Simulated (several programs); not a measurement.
## Many methods on one cell: PtOSe (Janus 1T monolayer)

PtOSe (Janus 1T monolayer), relaxed with r2SCAN in the unnamed code, was computed with several methods. The sheet's in-plane cell has a = 3.438 Å, b = 3.438 Å (γ = 120.0°), and its outermost atoms lie 2.25 Å apart along the normal. Around Pt lie 3 O at 2.20 Å and 3 Se at 2.38 Å; around O lie 3 Pt at 2.20 Å; around Se lie 3 Pt at 2.38 Å. Note: simulated data, non-magnetic, for a generated structure that need not be the stable one.

```
Pt O Se
1.0
     3.43791    0.00000    0.00000
    -1.71896    2.97732    0.00000
     0.00000    0.00000   29.29638
Pt O Se
1 1 1
Direct
  0.00000 0.00000 0.31146
  0.33333 0.66667 0.34347
  0.66667 0.33333 0.26669
```
Two periodic directions, a and b.

Gaps and times are for a single point on this cell. Times are rough, from shared hosts (AMD EPYC 7R13 Processor; Arm Neoverse V1; NVIDIA H100 80GB HBM3), and each method has its own mesh and cell size. PM6 (MOPAC), PM7 (MOPAC), GFN1-xTB (tblite), GFN2-xTB (tblite) treat a cluster of cells at its zone centre, which samples few k points: where these miss a band edge, the gap comes out too large for that reason alone. Gaps from k meshes are read at a limited set of points (mesh, symmetry points, PBE's band edges), so each method's own least gap may be somewhat smaller. xTB and the PM methods were fitted mostly to molecules, and can miss a solid's gap by electronvolts. Minimal bases can be far off for gaps. Times of the plane-wave ladder aren't listed, since it ran on unlike processors and cards. GLLB-SC's gap includes the derivative discontinuity. d marks a direct gap, i an indirect one (no mark: not told apart).

```tsv
method	kind	gap (eV)	atoms computed	processor time
PM7 (MOPAC)	semi-empirical	4.95	cluster	–
GFN1-xTB (tblite)	tight binding	1.31	cluster	–
GFN2-xTB (tblite)	tight binding	0.65	cluster	–
PM6 (MOPAC)	semi-empirical	4.57	cluster	–
light PBE (260 eV and a coarse mesh)	light plane-wave	0.77 i	3	5.5 s
PBE+SOC	semilocal	0.72 i	3	–
LDA	semilocal	0.75 i	3	–
PBE/single zeta (GPAW)	small basis	0.86 i	3	–
PBE	semilocal	0.81 i	3	–
PBE0	hybrid	2.58 i	3	–
LC-ωPBE	hybrid	6.78 i	3	–
HSE06+SOC	hybrid	1.78 i	3	–
r2SCAN	semilocal	1.01 i	3	–
HSE06	hybrid	1.86 i	3	–
Hartree-Fock	exact exchange	8.44 i	3	–
GLLB-SC (GPAW)	model potential	1.58	3	–
```

Against HSE06 (1.86 eV) and with closed or daggered gaps left aside, the nearest gap at the points sampled is that of HSE06+SOC (-0.08 eV) and the farthest that of Hartree-Fock (+6.58 eV). HSE06 is only a yardstick of convenience, and nearness to it can be luck.

Only the rows marked +SOC include spin-orbit coupling.
